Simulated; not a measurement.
Computed with DFT PBE+D3(BJ), scalar-relativistic, plane waves, PAW. All cells share a 420 eV cutoff and Γ-centred k meshes spaced at most about 0.3 Å⁻¹ (about 0.25 or finer for metals, 2π included). Spin is collinear in cells that carry moments; the others ran without spin or lost their moments.

All energies are static (0 K, no zero-point motion).

Two relaxed structures of P2CO3:

1. (parallel moments up to 1.5 μB)

```yaml
crystal:
  lattice:
    - [5.23446, 0.00000, 0.00000]
    - [-2.61723, 4.53317, 0.00000]
    - [0.00000, 0.00000, 2.74905]
  atoms:
    - { symbol: P, position: [0.33333, 0.66667, 0.00000] }
    - { symbol: P, position: [0.66667, 0.33333, 0.00000] }
    - { symbol: C, position: [0.00000, 0.00000, 0.00000] }
    - { symbol: O, position: [0.50000, 0.00000, 0.50000] }
    - { symbol: O, position: [0.50000, 0.50000, 0.50000] }
    - { symbol: O, position: [0.00000, 0.50000, 0.50000] }
```

2. (no moments)

```yaml
crystal:
  lattice:
    - [2.55559, -3.83952, 0.00000]
    - [2.55559, 3.83952, 0.00000]
    - [0.00000, 0.00000, 3.31502]
  atoms:
    - { symbol: P, position: [0.50000, 0.00000, 0.50000] }
    - { symbol: P, position: [0.00000, 0.50000, 0.50000] }
    - { symbol: C, position: [0.00000, 0.00000, 0.00000] }
    - { symbol: O, position: [0.75669, 0.24331, 0.00000] }
    - { symbol: O, position: [0.24331, 0.75669, 0.00000] }
    - { symbol: O, position: [0.50000, 0.50000, 0.50000] }
```

Task: Which would you expect to be lower, and how large is the difference?

Result: Cell 1 is lower, by 0.30 eV/atom. Cell 1 has space group P6/mmm (No. 191), 10.9 Å³/atom and no gap on its mesh; cell 2 has space group Cmmm (No. 65), 10.8 Å³/atom and no gap. The shortest distance is 2.04 Å (P–O) in cell 1 and 1.87 Å (C–O) in cell 2. Their magnetic states differ too, which can make part of the margin. Even the lower one lies +0.87 eV/atom against the reference forms of the elements (uncorrected), so neither is stable at this level. In cell 1, P has 6 O at 2.04 Å, 2 P at 2.75 Å, 3 C at 3.02 Å and 3 P at 3.02 Å; C has 2 C at 2.75 Å, 12 O at 2.96 Å and 6 P at 3.02 Å (long against the sum of covalent radii); O is surrounded by 4 P at 2.04 Å, 6 O at 2.62–2.75 Å and 4 C at 2.96 Å. In cell 2, P has 4 O at 2.09 Å, 2 O at 2.31 Å and 2 P at 2.56 Å; C has 2 O at 1.87 Å; O on a site of symmetry m2m is surrounded by 1 C at 1.87 Å, 4 P at 2.09 Å and 4 O at 2.56–2.58 Å; 1 more site not described. Both come from invented guesses. The lowest form computed isn't among them: it has space group P-3m1 (No. 164), 14.6 Å³/atom and lies 0.85 eV/atom below the best shown.

The zero gap of P6/mmm, Cmmm may come from the functional, which often closes small gaps. Another magnetic order may lie lower. Cells relaxed within their symmetry can be saddle points. Some structure types and database cells were kept out of the candidates from the start, so a known form may be missing.
